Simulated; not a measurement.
**Relaxing zirconium (diamond)**

Level of theory: DFT, r2SCAN, plane waves (500 eV) with PAW, scalar-relativistic. (PAW data from PBE, frozen cores regenerated.)

k-point mesh 9×9×9, Fermi-Dirac smearing 0.05 eV, starting moments 1.00 ×2 μB. Cell and atoms relax.

Starting structure:

```
Zr
1.0
     0.00000    3.15581    3.15581
     3.15581    0.00000    3.15581
     3.15581    3.15581    0.00000
Zr
2
Direct
  0.12500 0.12500 0.12500
  0.87500 0.87500 0.87500
```

Task: What cell does the relaxation end in?

Result: Fd-3m (spin ignored) with a = 6.660 Å; 36.92 Å³ per atom against 31.43 at the start (17.5 %).

Task: How much energy does the relaxation gain?

Result: 68.9 meV per atom.

Task: Which magnetic state does it end in?

Result: ferromagnetic, net 2.25 μB per atom; moments 1.43 ×2 μB.

Time and hardware: a run of the r2SCAN relaxation behind this (2 atoms in its input) needed 25 s of wall time on 2 threads of Intel Xeon 6975P-C (Granite Rapids), with a peak memory of 0.71 GiB. The host was shared with other jobs. The program was a development build.
